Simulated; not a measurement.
# LaCuSeO: the cost of one run

Method: DFT PBE, scalar-relativistic, plane waves, PAW.

4 further runs of the same task are left out: 4 set aside as unsound or not needed. Runs told in other sessions of the task aren't counted.

## Step 1: The system as given

The cell holds 31 atoms (Cu8La8O8Se7): a = 8.151 Å, b = 8.151 Å, c = 8.850 Å, α = 90.00°, β = 90.00°, γ = 90.00°.

The coordinates of this cell stand in the input of its own run.

The host was relaxed before at PBE: a = 4.076 Å, b = 4.076 Å, c = 8.850 Å, α = 90.00°, β = 90.00°, γ = 90.00° (conventional cell), 18.374 Å³/atom.

Places, in fractions of the supercell: a vacancy on Se at (0.500, 0.250, 0.331). Its neighbours start displaced at random, with a spread of 0.03 Å in each coordinate.

## Step 2: Band edges of the host over the zone

Input file input.yaml:

```yaml
crystal:
  lattice:
    - [4.0755005089, 0.0, 0.0]
    - [0.0, 4.0755005089, 0.0]
    - [0.0, 0.0, 8.8498060984]
  atoms:
    - { symbol: La, position: [0.5, 0.0, 0.1397648569] }
    - { symbol: La, position: [0.0, 0.5, 0.8602351431] }
    - { symbol: Cu, position: [0.0, 0.0, 0.5] }
    - { symbol: Cu, position: [0.5, 0.5, 0.5] }
    - { symbol: O, position: [0.0, 0.0, 0.0] }
    - { symbol: O, position: [0.5, 0.5, 0.0] }
    - { symbol: Se, position: [0.5, 0.0, 0.6685216711] }
    - { symbol: Se, position: [0.0, 0.5, 0.3314783289] }
basis:
  ecutwfc: 420
  xc_grid: 2
kpoints:
  mp_grid: { grid: [6, 6, 4] }
  band_path: { path: [VBM, CBM], npoints: 2 }
hamiltonian:
  xc: pbe
scf:
  occupations: { method: gaussian, width: 0.02 }
output:
  forces: true
  stress: true
  eigenvalues: true
```

Started as:

```console
> dft run input.yaml --threads 8 --pin off --max-ram 14336MiB --backend cpu --events-out ev --progress --plain --runs-dir out
```

Q: Estimate wall time and peak memory on 8 threads of Arm Neoverse V2, shared host.

About 7.4 s, with a peak of 0.86 GiB.
